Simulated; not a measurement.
Two states of EuPAu

```
P Eu Au
1.0
     4.44935    0.05685    0.04664
    -2.17544    3.56270   -0.01737
     0.08930    0.01315    8.30020
P Eu Au
2 2 2
Direct
  0.31758 0.68134 0.25967
  0.65902 0.34912 0.75510
  0.00585 0.99535 0.97734
  0.00855 0.01216 0.47536
  0.31502 0.70440 0.77093
  0.69965 0.35115 0.25260
```

Method: r2SCAN, with U_eff = 3.91 eV on Eu f (all-electron-ortho-atomic projectors); PAW, plane waves to 500 eV, 5×5×2 (shifted by 0.5, 0, 0.5 steps) mesh, fermi-dirac occupations (width 0.1 eV), atoms fixed.

State A: Eu3 up, Eu4 down (collinear spin). State B: Eu3 up, Eu4 up (collinear spin).

Compare the two self-consistent states.

State B is lower by 1.9 meV an atom at zero smearing. So small a gap isn't resolved on this mesh where a state is a metal.

```
state  free energy (meV/atom)  largest moment in a small sphere (μB)  net moment (μB/cell)           gap on mesh (eV)  pressure (GPa)  largest force (eV/Å)
    A                     2.1                                   6.88                  0.01  0.09 (under the smearing)             4.9                  1.93
    B                     0.0                                   6.88                 14.04                      metal             4.8                  1.94
```

Origin: a strained cell with displaced atoms, so it need not be a known compound. Caveats: the k mesh is coarse if the cell is a metal; atoms or cell far from equilibrium.

Timing: of two timed runs behind this (inputs of 6 atoms), the shorter took 68 s of wall time and the longer 73 s, on 2 threads of Arm Neoverse V2. Launch command: `dft run input.yaml --threads 2 --pin off --max-ram 5120MiB --backend cpu --events-out ev --progress --plain --runs-dir out`. The hosts were shared, so the times are rough. The program was a development build.
